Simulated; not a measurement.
Rocksalt LuN, relaxed with r2SCAN in a plane-wave code. Space group Fm-3m (No. 225), cubic; conventional cell a = 4.738 Å, 13.29 Å³ an atom. Lu has 6 N at 2.37 Å; N has 6 Lu at 2.37 Å.

The axes x, y and z are those of this cell:
```xyz
2
Lattice="0.0000 2.3689 2.3689 2.3689 0.0000 2.3689 2.3689 2.3689 0.0000" Properties=species:S:1:pos:R:3 pbc="T T T"
Lu    0.0000    0.0000    0.0000
N     2.3689    2.3689    2.3689
```

Unstrained: With HSE06 the valence top lies at Γ and the conduction bottom at X, 0.847 eV higher; the smallest vertical gap, at X, is 1.582 eV. Meshes: HSE06 6×6×6. Strains are changes of length per length. After each strain the atoms were relaxed again with r2SCAN within the symmetry that the strain leaves, so tilts or polar shifts that break it weren't tested; points keep the names that they have in the unstrained zone. Spin-unpolarised throughout; all numbers are computed.

Q: Apply uniaxial +2.06 % along z, other directions held. How far does the gap move, against the unstrained cell?

A: HSE06: the gap goes from 0.847 to 0.874 eV (+0.027 eV); with HSE06 the top three valence levels at Γ, degenerate before, become 2+1 from the top over 66 meV.

Spin-orbit coupling is left out.

The meshes of the hybrids are coarse, so their gaps aren't converged to the digits shown.

The splittings at Γ are without spin-orbit coupling, which regroups them where it is of like size or larger.

Of two timed runs behind this (HSE06 single point; inputs of 2 atoms), the shorter took 2.9 min of wall time and the longer 3.1 min, on 2 to 4 threads of Intel Xeon at 2.5 GHz (Skylake/Cascade Lake), where recorded. Launch command of the longer: `dft run input.yaml --threads 2 --pin off --max-ram 2211MiB --backend cpu --events-out ev --progress --plain --runs-dir out`. Some hosts were shared, and the program was a development build.
